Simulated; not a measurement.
Level of theory: DFT PBE, scalar-relativistic, plane waves, PAW. All cells share a 420 eV cutoff and Γ-centred k meshes spaced at most about 0.3 Å⁻¹ (about 0.25 or finer for metals, 2π included). No spin polarisation.

Each guess is relaxed in cell and atoms at zero pressure, on a coarse mesh first where it starts far from rest and then on a converged one. The steps can't lower the symmetry of the start, but it can rise. Energies are static (0 K, no zero-point motion).

Two unrelaxed guesses for Be₄Se:

A.

```
Be Se
1.0
     3.48605    0.00000    0.00000
     0.00000    3.48605    0.00000
     0.00000    0.00000    4.61337
Be Se
4 1
Direct
  0.00000 0.00000 0.50000
  0.50000 0.00000 0.50000
  0.00000 0.50000 0.50000
  0.00000 0.00000 0.00000
  0.50000 0.50000 0.00000
```

B.

```
Be Se
1.0
     3.01747   -3.16855    0.00000
     3.01747    3.16855    0.00000
     0.00000    0.00000    2.70959
Be Se
4 1
Cartesian
  3.0175 -1.9683 1.3548
  3.0175 1.9683 1.3548
  1.7212 0.0000 0.0000
  4.3138 0.0000 0.0000
  0.0000 0.0000 0.0000
```

Problem. Which guess leads to the lower structure, and by how much?

Solution. B ends lower, by 263 meV/atom. A: P4/mmm at 11.2 Å³/atom → Pm-3m at 12.5 Å³/atom; B: Cmmm at 10.4 Å³/atom → Cmmm at 12.4 Å³/atom. Counting Be atoms around Se (those within 1.25 times the shortest such distance or 1.15 times the sum of covalent radii, 1.27 where that leaves under three; a plus sign parts nearer from farther groups; the shortest distance is added where it exceeds 1.18 times the sum of covalent radii), the end of A has Se 12+8 from 2.8 Å and the end of B has Se 6. End of A. Conventional cell: a = 3.964 Å. Around Be on a site of symmetry m-3m lie 6 Be at 1.98 Å; around Be on a site of symmetry 4/mmm lie 2 Be at 1.98 Å, 4 Se at 2.80 Å and 8 Be at 2.80 Å; Se has 12 Be at 2.80 Å and 8 Be at 3.43 Å. End of B. Conventional cell: a = 5.356 Å, b = 6.718 Å, c = 3.458 Å. Around Be on a site of symmetry 2mm lie 1 Be at 1.92 Å, 4 Be at 2.25 Å and 2 Se at 2.44 Å; around Be on a site of symmetry m2m lie 5 Be at 2.12–2.25 Å, 1 Se at 2.30 Å and 2 Se at 2.88 Å; Se is surrounded by 2 Be at 2.30 Å, 4 Be at 2.44 Å and 4 Be at 2.88 Å.

Ends held by symmetry can be saddle points. Neither end is the lowest form computed: that has space group C222_1 (No. 20) and lies 194 meV/atom below the better end. Even the lowest of the cells shown lies +0.47 eV/atom against the elements. Some types were kept out of the candidates beforehand, so the set may lack a known form.
